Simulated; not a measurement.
Cu Kα1 powder pattern (kinematic, no thermal factors).
```tsv
2θ (°)	relative intensity
25.87	89
31.44	52
35.56	56
36.91	100
44.49	41
52.18	70
53.19	33
60.06	16
61.30	8
63.10	14
65.62	34
71.79	18
75.28	6
78.56	10
81.15	7
84.36	3
85.44	7
86.92	16
87.04	3
89.32	15
```

The pattern is computed from a structure relaxed with DFT PBE, scalar-relativistic, plane waves, PAW. No spin polarisation. Its elements are S, Se, Ti.

Problem. Give the structure.

Solution. TiSeS.
Space group P4/mmm (No. 123). a = 3.441 Å, b = 3.441 Å, c = 5.045 Å, α = 90.00°, β = 90.00°, γ = 90.00°
| atom | site | symmetry | x | y | z |
| --- | --- | --- | --- | --- | --- |
| Ti | 1c | 4/mmm | 0.5000 | 0.5000 | 0.0000 |
| Se | 1d | 4/mmm | 0.5000 | 0.5000 | 0.5000 |
| S | 1a | 4/mmm | 0.0000 | 0.0000 | 0.0000 |

A pattern alone doesn't exclude other cells with like lines; this is the one computed.

Another cell of TiSeS relaxed alike, in P-6m2, lies 185 meV/atom lower, so this cell isn't the stable form at this level.

The structure comes from a generated guess; another structure or a mixture of phases may lie lower.

Wall times, where recorded: PBE single point (3 atoms), 1.8 min; PBE cell relaxation (2 runs, 3 to 6 atoms), 3.4 to 3.6 min each. They ran on one thread of Intel Xeon at 2.5 GHz (Skylake/Cascade Lake). This isn't a like-for-like benchmark. The hosts were shared with other jobs. The program was a development build.
